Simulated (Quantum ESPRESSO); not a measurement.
CuO:

```
CELL_PARAMETERS angstrom
2.83633 0.00000 0.00000
-1.41816 2.45633 0.00000
0.00000 0.00000 2.76811
ATOMIC_POSITIONS crystal
Cu 0.00000 0.00000 0.00000
O 0.66667 0.33333 0.50000
```

Measurements of this composition are mostly on another form, of space group No. 15.

Base run:

| Property | Result |
| --- | --- |
| Program | Quantum ESPRESSO 7.5 |
| Functional | LDA |
| Potentials or basis | SSSP 1.3 efficiency PBE |
| Cutoff | 748 eV |
| Density cutoff | 5987 eV |
| k mesh | 11 × 11 × 10 |
| Occupations | fermi-dirac, width 0.05 eV |
| Spin | no spin polarisation |
| Hubbard terms | Cu d U = 6 eV |

Its results: band gap on the k mesh none (metal or under the smearing width); pressure -11.2 GPa.

Question: The run is repeated on the same cell with these changes: hubbard terms from Cu d U = 6 eV to none. What comes out?

Answer: Band gap on the k mesh none (metal or under the smearing width); pressure -16.5 GPa.

Caveats: the potentials were made for another functional, which shifts forces and pressure; an odd number of electrons without spin polarisation forces a metal; a magnetic or distorted state may lie lower; the run has no spin polarisation; U without spin polarisation on a metal has little footing (some runs); semilocal functionals often make such compounds metallic where correlation or magnetic order opens a gap, which also shifts bond lengths (some runs).

Of two timed runs behind this (inputs of 2 atoms), the shorter needed 49 s of wall time and the longer 63 s, on one thread of Intel Xeon Platinum 8259CL (Skylake/Cascade Lake). The hosts were shared with other jobs, which can slow a run.
